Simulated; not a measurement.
**Polymorphs of Ga2TeO2**

All numbers below come from an electronic-structure code, DFT PBE, scalar-relativistic, plane waves, PAW. Settings: cutoff 420 eV, Γ-centred meshes spaced at most about 0.3 Å⁻¹, and about 0.25 Å⁻¹ or finer for metals (2π included), Gaussian smearing. No spin polarisation.

Formation energies are uncorrected and refer to the elements' standard structures at the same level (O₂ as a molecule).

These are static total energies at zero pressure. Larger cells and other orderings weren't all tried, so the list isn't exhaustive. No dispersion correction is applied, so the spacing and binding between layers, chains or molecules are poorly described (P6_3/mmc, I4/mmm at 16.0 Å³/atom, I4/mmm at 17.6 Å³/atom, I4/mmm at 27.0 Å³/atom), and this can change margins and order among such cells. Spin–orbit coupling, which can matter for Te, is left out. The reference form of Te is held partly by dispersion forces, which this level lacks.

Invented guesses were relaxed alike, and ends that match in structure were merged. ΔE counts from the first row. Coordination counts O or Te atoms around Ga (for each partner element, those within 1.25 times its shortest distance or 1.15 times the sum of covalent radii, where it is the nearest in units of that sum or under 1.3; a plus sign parts groups by distance over the sum of covalent radii; the shortest distance is added where it exceeds 1.18 times the sum of covalent radii). The ends were matched against large subsets of the Crystallography Open Database and the Materials Project, so a missing match doesn't prove that a structure is unreported.

| # | reached from | type and space group | atoms | Å³/atom | coordination | ΔE (meV/atom) | gap on mesh (eV) | in databases |
| --- | --- | --- | --- | --- | --- | --- | --- | --- |
| 1 | Pr2Ni2I type (P6_3/mmc) | P6_3/mmc (No. 194) | 10 | 18.1 | Ga 3+3 | 0 | 0.00 | no match |
| 2 | BaMg2Si2 type (I4/mmm) | I4/mmm (No. 139) | 5 | 16.0 | Ga 4+4+1 | 32 | 0.00 | no match |
| 3 | TmGe2Ru2 type (I4/mmm) | I4/mmm (No. 139) | 5 | 17.6 | Ga 4+4 | 339 | 0.00 | no match |
| 4 | random cell | P4/mmm (No. 123) | 5 | 19.6 | Ga 5 | 507 | 0.00 | no match |
| 5 | random cell | I4/mmm (No. 139) | 5 | 27.0 | Ga 2 | 608 | 0.00 | no match |
| 6 | Li2TiN2 type (P-3m1) | P-3m1 (No. 164) | 5 | 17.1 | Ga 3 from 3.4 Å | 667 | 0.00 | no match |

The lowest: Space group P6_3/mmc (No. 194), hexagonal, a = 3.226 Å, c = 20.065 Å. Ga has 3 O at 1.97 Å and 3 Te at 3.15 Å; around Te lie 6 Ga at 3.15 Å and 6 Te at 3.23 Å; O is surrounded by 3 Ga at 1.97 Å. Its energy over the elements is −0.88 eV/atom. It lies below the elements, which doesn't yet make it stable against other compounds or structures. An observed structure of this formula, if there is one, may be missing.

```cif
data_structure
_symmetry_space_group_name_H-M 'P6_3/mmc'
_symmetry_Int_Tables_number 194
_cell_length_a 3.2256
_cell_length_b 3.2256
_cell_length_c 20.0647
_cell_angle_alpha 90.000
_cell_angle_beta 90.000
_cell_angle_gamma 120.000
_cell_volume 180.80
loop_
_atom_site_label
_atom_site_type_symbol
_atom_site_symmetry_multiplicity
_atom_site_Wyckoff_symbol
_atom_site_fract_x
_atom_site_fract_y
_atom_site_fract_z
_atom_site_occupancy
Ga1 Ga 4 e 0.00000 0.00000 0.62358 1
Te1 Te 2 d 0.66667 0.33333 0.25000 1
O1 O 4 f 0.66667 0.33333 0.59187 1
```

The second: Space group I4/mmm (No. 139), tetragonal, a = 3.591 Å, c = 12.412 Å. Around Ga lie 4 O at 2.02 Å, 4 Ga at 3.14 Å, 4 Te at 3.34 Å, 4 Ga at 3.59 Å and 1 Te at 4.03 Å; Te is surrounded by 8 Ga at 3.34 Å, 8 O at 3.59 Å and 4 Te at 3.59 Å; O has 4 Ga at 2.02 Å, 4 O at 2.54 Å, 4 Te at 3.59 Å and 4 O at 3.59 Å. Counting O or Te atoms around Ga, the first has Ga 3+3 and the second has Ga 4+4+1. Cells relaxed within their symmetry can be saddle points. Some types were kept out of the candidates beforehand, so the set may lack a known form.
